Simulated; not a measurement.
Computed with DFT PBE, scalar-relativistic, plane waves, PAW. Settings: cutoff 420 eV, Γ-centred meshes spaced at most about 0.3 Å⁻¹, and about 0.25 Å⁻¹ or finer for metals (2π included), Gaussian smearing. No spin polarisation.

All energies are static (0 K, no zero-point motion).

Question: Which of these relaxed structures of Hg2TeF2 is the lowest in energy?
1.

```
Hg Te F
1.0
     5.53497    0.00000    0.00000
    -2.76749    4.79343    0.00000
     0.00000    0.00000    7.96045
Hg Te F
2 1 2
Cartesian
  0.0000 3.1956 0.0000
  2.7675 1.5978 0.0000
  0.0000 0.0000 0.0000
  0.0000 0.0000 5.9258
  0.0000 0.0000 2.0347
```

2.

```
Hg Te F
1.0
     2.43380    1.40516    6.37344
    -2.43380    1.40516    6.37344
     0.00000   -2.81031    6.37344
Hg Te F
2 1 2
Direct
  0.23220 0.23220 0.23220
  0.77132 0.77132 0.77132
  0.91024 0.91024 0.91024
  0.10812 0.10812 0.10812
  0.66382 0.66382 0.66382
```

3.

```
Hg Te F
1.0
     5.23482    0.00000    0.00000
     0.00000    5.23482    0.00000
     0.00000    0.00000    9.92039
Hg Te F
4 2 4
Direct
  0.00000 0.00000 0.21022
  0.50000 0.50000 0.71022
  0.50000 0.50000 0.28978
  0.00000 0.00000 0.78978
  0.00000 0.00000 0.50000
  0.50000 0.50000 0.00000
  0.78967 0.21033 0.00000
  0.21033 0.78967 0.00000
  0.28967 0.28967 0.50000
  0.71033 0.71033 0.50000
```

4.

```
Hg Te F
1.0
     7.15967    0.00000    0.00000
     0.00000    8.45573    0.00000
     0.00000    0.00000    3.31317
Hg Te F
4 2 4
Direct
  0.15264 0.66832 0.00000
  0.84736 0.33167 0.00000
  0.65264 0.83168 0.00000
  0.34736 0.16833 0.00000
  0.50000 0.50000 0.00000
  0.00000 0.00000 0.00000
  0.40854 0.85412 0.50000
  0.59146 0.14588 0.50000
  0.90854 0.64588 0.50000
  0.09146 0.35412 0.50000
```

Answer: 2. The next of these, cell 3, lies 95 meV/atom higher. Forms: cell 2 R3m; cell 3 P4_2/mnm; cell 1 P6/mmm; cell 4 Pbam. All come from invented guesses.

For metals, differences of a few meV/atom aren't resolved. No dispersion correction is applied, so the spacing and binding between layers, chains or molecules are poorly described (R3m, P6/mmm), and this can change margins and order among such cells. These runs have no spin–orbit coupling, which can matter for Hg and Te. Cells relaxed within their symmetry can be saddle points. Some candidate types were left out of the draw beforehand, so a known form may be missing.
